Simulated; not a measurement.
# What DFT gives for KBiS$_{2}$

```
Bi K S
1.0
     4.19152    0.00000    0.00000
    -2.09576    3.62997    0.00000
    -2.09576    1.20999    7.54512
Bi K S
1 1 2
Direct
  0.50000 0.50000 0.50000
  0.00000 0.00000 0.00000
  0.23852 0.76148 0.71556
  0.76148 0.23852 0.28444
```

Level: PBE, no spin polarisation; 420 eV; 7×7×7 Γ-centred mesh; fermi-dirac occupations (width 0.1 eV); the program, fixed geometry.

Stress: The pressure is -1.7 GPa (compression positive), so with the atoms held at these fractions the cell would first shrink.
Electronic structure: The gap is 1.47 eV, indirect (the least direct gap found is 1.74 eV). A semilocal functional usually gives too small a gap.
Forces: The largest is on S3 (and as large on other atoms): 0.34 eV/Å, components (0.00, 0.00, -0.34). It makes 56° with the line to a nearest neighbour, Bi1 at 2.92 Å.
Contacts: Bi–S at 2.92 Å: least valence density 0.27 e/Å³ and ELF 0.35 there. K–S at 3.23 Å: least valence density 0.08 e/Å³ and ELF 0.05 there, a closed-shell (ionic or weak) contact. Both are smooth PAW fields, read partly inside the augmentation spheres.

Origin: a known structure type with other elements, at an estimated volume, so it need not be a known compound. Caveats: no spin-orbit coupling, which can shift this gap by tenths of an eV.

The run behind this (4 atoms in its input) took 41 s on one thread (processor not recorded). The program was a development build.
